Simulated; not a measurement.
## Vibrational response of Ta2H3

Level of theory: DFT PBE, scalar-relativistic, plane waves, PAW. Plane waves to 420 eV; Γ-centred k mesh 12×12×8; Fermi-Dirac smearing of 0.15 eV. No spin polarisation. Phonons by linear response, acoustic sum rule imposed.

The cell, relaxed at this level:
```yaml
crystal:
  lattice:
    - [3.06950, 0.00000, 0.00000]
    - [-1.53475, 2.65827, 0.00000]
    - [0.00000, 0.00000, 5.35078]
  atoms:
    - { symbol: Ta, position: [0.66667, 0.33333, 0.76679] }
    - { symbol: Ta, position: [0.33333, 0.66667, 0.23321] }
    - { symbol: H, position: [0.66667, 0.33333, 0.39210] }
    - { symbol: H, position: [0.33333, 0.66667, 0.60790] }
    - { symbol: H, position: [0.00000, 0.00000, 0.00000] }
```

The cell was found from a structure generator's guess, not taken from experiment. In a metal, frequencies depend on the k mesh and the smearing, soft modes most. Spin–orbit coupling is left out, which matters for heavy elements.

Optical modes at Γ:
| frequency (meV) | degeneracy |
| --- | --- |
| 11.1 | 2 |
| 22.0 | 1 |
| 69.1 | 1 |
| 92.4 | 2 |
| 144.3 | 2 |
| 148.7 | 2 |
| 149.5 | 1 |
| 163.7 | 1 |

All 12 optical modes at Γ are real: no displacement of atoms at fixed cell lowers the energy to second order. Strains and modes at other wave vectors aren't tested by this run.

Timing: the PBE phonon run behind this took 2.6 min (wall time) on one thread of Arm Neoverse V1, with a peak memory of 1.1 GiB. Command: `dft run input.yaml --threads 1 --pin off --max-ram 2560MiB --backend cpu --events-out ev --progress --plain --runs-dir out`. The host was shared, so the time is rough. The program was a development build.
